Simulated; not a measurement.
Input

```yaml
crystal:
  lattice:
    - [2.829077375, 0.0, 0.0]
    - [0.0, 2.829077375, 0.0]
    - [0.0, 0.0, 2.829077375]
  atoms:
    - { symbol: Co, position: [0.0, 0.0, 0.0], spin: -1.819 }
    - { symbol: Co, position: [0.5, 0.5, 0.5], spin: -1.819 }
hamiltonian:
  xc: revpbe
  pseudopotentials:
    kind: paw
    paw:
      Co: "pseudopotentials/Co.paw"
basis:
  ecutwfc: 420
  fft_grid_basis: typed
kpoints:
  mp_grid: { grid: [13, 13, 13], shift: [0, 0, 0] }
magnetization:
  spin_polarized: true
scf:
  occupations: { method: fermi_dirac, width: 0.05 }
  lower_state_search: "off"
output:
  stress: true
```

Terminal output

```
Engine: dft, x86_64-unknown-linux-gnu
Pseudopotentials: kind: paw
Pseudopotential: Co, paw, valence charge 17, recommended cutoff 420 eV (normal) 
Functional definition: revPBE
  parameter kappa = 1.245
  parameter beta = 0.06672455060314922
  exchange = pbe_x(kappa = kappa, mu = beta*pi^2/3)
  correlation = pbe_c(beta = beta)
Crystal: 2 atoms, lattice volume = 22.643 Å³
Basis set: ecut = 420 eV, 461 PW (Γ)
Bands: 23, of which v1, the nominal top of the filled ones, is band 17 counted from 1 (16 counted from 0)
Symmetry: 96 space group operations
Space group: Im-3m (ITA 229), of the structure as read, at distance tolerance 2.8e-5 Å
Magnetic group: BNS 229.140 (UNI 1642), of the structure as read, at distance tolerance 2.8e-5 Å
k-points: 84 of 2197
Non-local potential: Co, projectors of the file, l = 0: 3, l = 1: 2, l = 2: 3, l = 3: 1
PAW form: soft (Blöchl's): semilocal exchange-correlation on the pseudo side does not see the compensation charge
PAW frozen core: Co, regenerated for the run's functional, and the local potential with it (the file was generated under x = pbe(κ = 0.804, μ = 0.2195149727645171), c = pbe(β = 0.06672455060314922))
PAW one-centre angular grid: Co, 590 points (default); XC on 64 Gauss nodes
Initial density: superposition of atomic densities (chi_scale 0.1, normalization cell)
Starting moments: Σ|m| = 3.638 μB on 2 of 2 sites
Initial wavefunctions: pseudopotential atomic-orbital guess
Functional: x = revpbe(κ = 1.245, μ = 0.2195149727645171), c = pbe(β = 0.06672455060314922)
iter 1 solved again at ethr=3.63e-4 eV; its pass at ethr=3.10e-3 eV (dr2=1.24e-1 eV) is discarded
SCF iter   1: F=—  HF=-10258.868292 eV  |F-HF|=—  |Δ(HF+E_count)|=         —  Δρ=5.61e-2 (↑5.61e-2 ↓2.30e-2)  dr2=1.24e-1  dr2_m=3.14e-1  M=-3.476 μB ∫|m|=3.534 μB  β_m=1.00  ethr=3.63e-4  ⟨swp⟩=1.0  Hψ=19640  notcnv=0
SCF iter   2: F=—  HF=-10258.922124 eV  |F-HF|=—  |Δ(HF+E_count)|=   5.38e-2  Δρ=2.04e-2 (↑2.04e-2 ↓7.22e-3)  dr2=3.82e-2  dr2_m=2.34e-2  M=-3.461 μB ∫|m|=3.667 μB  β_m=1.00  ethr=3.63e-4  ⟨swp⟩=2.9  Hψ=6915  notcnv=0
SCF iter   3: F=—  HF=-10258.976624 eV  |F-HF|=—  |Δ(HF+E_count)|=   5.45e-2  Δρ=6.66e-3 (↑6.66e-3 ↓5.23e-3)  dr2=3.50e-3  dr2_m=3.56e-3  M=-3.468 μB ∫|m|=3.728 μB  β_m=1.00  ethr=1.12e-4  ⟨swp⟩=2.8  Hψ=6906  notcnv=0  defer=10
SCF iter   4: F=—  HF=-10259.038032 eV  |F-HF|=—  |Δ(HF+E_count)|=   6.14e-2  Δρ=3.08e-3 (↑2.47e-3 ↓3.08e-3)  dr2=3.03e-4  dr2_m=1.29e-3  M=-3.486 μB ∫|m|=3.766 μB  β_m=1.00  ethr=1.03e-5  ⟨swp⟩=2.0  Hψ=7726  notcnv=0  defer=10
SCF iter   5: F=—  HF=-10259.076600 eV  |F-HF|=—  |Δ(HF+E_count)|=   3.86e-2  Δρ=2.67e-3 (↑1.10e-3 ↓2.67e-3)  dr2=4.80e-4  dr2_m=6.22e-4  M=-3.500 μB ∫|m|=3.791 μB  β_m=1.00  ethr=8.92e-7  ⟨swp⟩=2.0  Hψ=7166  notcnv=0  defer=10
SCF iter   6: F=—  HF=-10259.098805 eV  |F-HF|=—  |Δ(HF+E_count)|=   2.22e-2  Δρ=2.01e-3 (↑1.18e-3 ↓2.01e-3)  dr2=2.15e-4  dr2_m=4.20e-4  M=-3.513 μB ∫|m|=3.810 μB  β_m=1.00  ethr=8.92e-7  ⟨swp⟩=2.0  Hψ=6597  notcnv=0  defer=10
SCF iter   7: F=—  HF=-10259.111824 eV  |F-HF|=—  |Δ(HF+E_count)|=   1.30e-2  Δρ=2.04e-3 (↑3.64e-4 ↓2.04e-3)  dr2=4.99e-4  dr2_m=2.27e-4  M=-3.521 μB ∫|m|=3.823 μB  β_m=0.30  ethr=6.32e-7  ⟨swp⟩=2.0  Hψ=6810  notcnv=0  defer=10
Mixer restart at iter 7: flushing history
spin-set hold released at iteration 7 (site moments contracting): the magnetisation degrees of freedom join the quasi-Newton model from the next iteration; the mixer history was flushed
SCF iter   8: F=—  HF=-10259.119780 eV  |F-HF|=—  |Δ(HF+E_count)|=   7.96e-3  Δρ=1.57e-3 (↑1.56e-3 ↓1.57e-3)  dr2=8.19e-6  dr2_m=5.01e-4  M=-3.531 μB ∫|m|=3.835 μB  β_m=0.65  ethr=6.32e-7  ⟨swp⟩=2.1  Hψ=6335  notcnv=0  defer=10
SCF iter   9: F=—  HF=-10259.130727 eV  |F-HF|=—  |Δ(HF+E_count)|=   1.09e-2  Δρ=4.67e-3 (↑2.96e-3 ↓4.67e-3)  dr2=6.81e-3  dr2_m=1.83e-4  M=-3.544 μB ∫|m|=3.861 μB  β_m=0.52  ethr=2.41e-8  ⟨swp⟩=3.3  Hψ=10657  notcnv=0  defer=10
SCF iter  10: F=—  HF=-10259.129272 eV  |F-HF|=—  |Δ(HF+E_count)|=   1.45e-3  Δρ=2.41e-3 (↑2.41e-3 ↓4.30e-4)  dr2=5.46e-4  dr2_m=3.89e-4  M=-3.558 μB ∫|m|=3.873 μB  β_m=0.65  ethr=2.41e-8  ⟨swp⟩=3.1  Hψ=11106  notcnv=0  defer=11
SCF iter  11: F=—  HF=-10259.129294 eV  |F-HF|=—  |Δ(HF+E_count)|=   2.18e-5  Δρ=3.44e-4 (↑3.44e-4 ↓2.21e-4)  dr2=2.00e-6  dr2_m=1.59e-5  M=-3.559 μB ∫|m|=3.876 μB  β_m=0.82  ethr=2.41e-8  ⟨swp⟩=2.5  Hψ=7369  notcnv=0  defer=11
SCF iter  12: F=—  HF=-10259.129300 eV  |F-HF|=—  |Δ(HF+E_count)|=   6.27e-6  Δρ=5.99e-5 (↑1.64e-5 ↓5.99e-5)  dr2=3.94e-7  dr2_m=2.14e-7  M=-3.559 μB ∫|m|=3.876 μB  β_m=0.90  ethr=5.88e-9  ⟨swp⟩=2.0  Hψ=6628  notcnv=0  defer=11
SCF iter  13: F=-10259.129300 eV  HF=-10259.129300 eV  |F-HF|=3.82e-10  |Δ(HF+E_count)|=   3.87e-8  Δρ=5.32e-6 (↑2.35e-6 ↓5.32e-6)  dr2=1.34e-9  dr2_m=2.91e-9  M=-3.559 μB ∫|m|=3.877 μB  ethr=2.94e-10  ⟨swp⟩=2.7  Hψ=13725  notcnv=0
SCF 1 converged in 13 iterations: F = -10259.129300 eV  dr2 = 1.34e-9
SCF converged after 13 iterations
Magnetization: -3.5589 μB (15.2205 up, 18.7795 down)
Absolute magnetization: 3.8772 μB (∫|ρ↑−ρ↓|, with the PAW one-centre terms)
Spin contamination: 0.0653 ħ² per cell (⟨S²⟩ above its minimum at these occupations)
Per-site moments (μB) at R_I (Å): [(-1.853585113208335, 1.0106468113589904), (-1.8535851132083345, 1.0106468113589904)]
Free energy (F): -10259.129300 eV
Harris-Foulkes:  -10259.129300 eV  (|F-HF|=3.82e-10)
Internal energy: -10259.104472 eV  (E = F + TS)
E sigma→0 (E₀):  -10259.116886 eV
Entropy (-TS):   -0.024828 eV (-12.414 meV/atom)
Fermi energy:    18.246425 eV
--- Per-component energies (eV) ---
  E_band       = -516.674206
  E_kinetic    = 903.731081
  E_local      = -5782.536627  (includes V_loc(G=0)·N_el)
  E_nonlocal   = 908.082949
  E_hartree    = 2419.430029
  E_xc         = -317.325761
  E_vxc        = -408.937214  (∫ρ·V_xc dr)
  E_paw        = -3037.204904  (= ΣΔE_a)
  E_vpaw       = -975.871072  (= ΣTr[D̂ρ^β])
  E_aug_tail   = 0.000241  (compensation charges beyond the density's cutoff)
  E_ewald      = -5353.215572
  E_core_change = -0.065908  (= ΣΔE_core)
  E_smearing   = -0.024828  (= −TS)
  E_closure    = -0.000000  (closes the sum)
  Σ components = -10259.129300   (vs F -10259.129300, Δ=0.00e0)
--- Stress (GPa, compression-positive) ---
        0.282862       0.000000       0.000000
        0.000000       0.282862       0.000000
        0.000000       0.000000       0.282862
  P = ⅓ Tr σ = 0.2829 GPa (2.829 kbar)
```

Launched by

```sh
dft run input.yaml --threads 2 --pin off --max-ram 5120MiB --backend cpu --events-out ev --progress --plain --runs-dir out
```

On 2 threads of Intel(R) Xeon(R) Platinum 8559C (Emerald Rapids) (shared host) this took about 2.5 s of wall time and 4.3 s of CPU time.
